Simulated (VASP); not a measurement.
**A VASP 6.6.1 single-point calculation on ZrS2**

INCAR

```
EDIFF = 1E-7
NELM = 74
PREC = Accurate
ISIF = 2
NSW = 0
NBANDS = 19
ENCUT = 520
LWAVE = .FALSE.
AMIX = 0.2
ISMEAR = -1
BMIX = 0.0001
SIGMA = 0.02
LREAL = .FALSE.
IBRION = -1
GGA = PE
LCHARG = .FALSE.
LASPH = .TRUE.
```

KPOINTS

```
KPOINTS created by Atomic Simulation Environment
0
Gamma
12 12 4
0 0 0
```

POSCAR

```
Zr S
 1.0000000000000000
     3.6743990824567114   -0.0000000000291475    0.0000000000000000
    -1.8371995412031135    3.1821229490643184    0.0000000000000000
     0.0000000000000000    0.0000000000000000    5.8568562771081467
 Zr  S
   1   2
Cartesian
  0.0000000000000000 -0.0000000000000000 -0.0000000000000000
  0.0000000000168281  2.1214152993664959  1.4421481278887305
  1.8371995412367694  1.0607076496686745  4.4147081492194165
```

The recommended PBE PAW datasets give the neutral cell 24 valence electrons.

Command

```
mpirun -np 1 vasp_std
```

Problem. How does this run end, and what does it give?

Solution. It converged. Results: gap between bands v and c on the k mesh 0.88 eV; least direct gap on the k mesh 1.51 eV; pressure 1.3 GPa; largest force 0.05 eV/Å. Band v is the last that the valence electrons fill when counted band by band, and c is the next.

OSZICAR

```
N       E                     dE             d eps       ncg     rms          rms(c)
DAV:   1     0.166663078239E+03    0.16666E+03   -0.11942E+04  2622   0.116E+03
DAV:   2    -0.136043119074E+02   -0.18027E+03   -0.17574E+03  3379   0.276E+02
DAV:   3    -0.233281387886E+02   -0.97238E+01   -0.96737E+01  4390   0.586E+01
DAV:   4    -0.235294762552E+02   -0.20134E+00   -0.20089E+00  3649   0.768E+00
DAV:   5    -0.235356466738E+02   -0.61704E-02   -0.61682E-02  3888   0.110E+00    0.160E+01
DAV:   6    -0.218491685943E+02    0.16865E+01   -0.24829E+00  2987   0.905E+00    0.114E+01
DAV:   7    -0.214283986591E+02    0.42077E+00   -0.20594E+00  3511   0.748E+00    0.582E+00
DAV:   8    -0.214236587489E+02    0.47399E-02   -0.47337E-01  2959   0.364E+00    0.317E+00
DAV:   9    -0.214295519505E+02   -0.58932E-02   -0.28773E-01  2942   0.290E+00    0.144E+00
DAV:  10    -0.214188789998E+02    0.10673E-01   -0.25147E-01  2907   0.280E+00    0.107E+00
DAV:  11    -0.214066188937E+02    0.12260E-01   -0.62322E-02  2962   0.139E+00    0.255E-01
DAV:  12    -0.214067653353E+02   -0.14644E-03   -0.32256E-03  3043   0.310E-01    0.753E-02
DAV:  13    -0.214067184533E+02    0.46882E-04   -0.30815E-04  3142   0.930E-02    0.301E-02
DAV:  14    -0.214067428043E+02   -0.24351E-04   -0.58500E-05  3319   0.498E-02    0.284E-02
DAV:  15    -0.214067355001E+02    0.73042E-05   -0.27956E-05  3114   0.275E-02    0.704E-03
DAV:  16    -0.214067354213E+02    0.78768E-07   -0.12754E-06  3212   0.656E-03    0.496E-03
DAV:  17    -0.214067355104E+02   -0.89045E-07   -0.13163E-07  1940   0.190E-03
   1 F= -.21406736E+02 E0= -.21406736E+02  d E =-.433729E-11
```

Standard output (part)

```
POSCAR found type information on POSCAR ZrS
 POSCAR found :  2 types and       3 ions
 LDA part: xc-table for (Slater+PW92), standard interpolation
 POSCAR, INCAR and KPOINTS ok, starting setup
 WAVECAR not read
 entering main loop
```

On sound settings PBE gives a gap of 0.88 eV on its mesh and a pressure of 1.3 GPa for the intended cell.

Time and hardware: the VASP run behind this (3 atoms in its input) needed 39 s of wall time on one MPI rank of Intel Xeon 6975P-C. The host was shared, so the time is rough.
